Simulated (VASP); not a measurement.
A run of VASP 6.6.1:

The input INCAR:

```
PREC = Accurate
ENCUT = 600
EDIFF = 1E-6
ISMEAR = -1
SIGMA = 0.05
LREAL = False
LASPH = True
NELM = 60
ALGO = Normal
ISIF = 3
LWAVE = False
LCHARG = False
GGA = PE
IVDW = 11
IBRION = 2
NSW = 60
EDIFFG = -0.01
```

Contents of KPOINTS:

```
regular mesh
0
Gamma
  5 8 8
```

Contents of POSCAR:

```
GaAs
1.0
    5.4563277200      0.0000000000      0.0000000000
    0.0000000000      2.4542578700      2.0771624700
    0.0000000000     -2.4542578700      2.0771624700
Ga As
1 1
Direct
    0.0000000000      0.1380064600      0.1380064600
    0.0000000000      0.6942999900      0.6942999900
```

Potentials or basis: VASP PAW PBE potentials, release 64 (Ga_d, As).

Launch:

```console
$ cat potpaw_PBE.64/Ga_d/POTCAR potpaw_PBE.64/As/POTCAR > POTCAR
$ mpirun -np 1 vasp_std > vasp.out
```

Hardware: 1 thread of Intel(R) Xeon(R) 6975P-C (Granite Rapids) (shared host).

Problem. How long does it take, and how much memory?

Solution. Run time: 9.8 min on 1 thread of Intel(R) Xeon(R) 6975P-C (Granite Rapids) (shared host), peak memory 0.24 GiB. Counts: scf iterations 395, k points 63, ion steps 53.
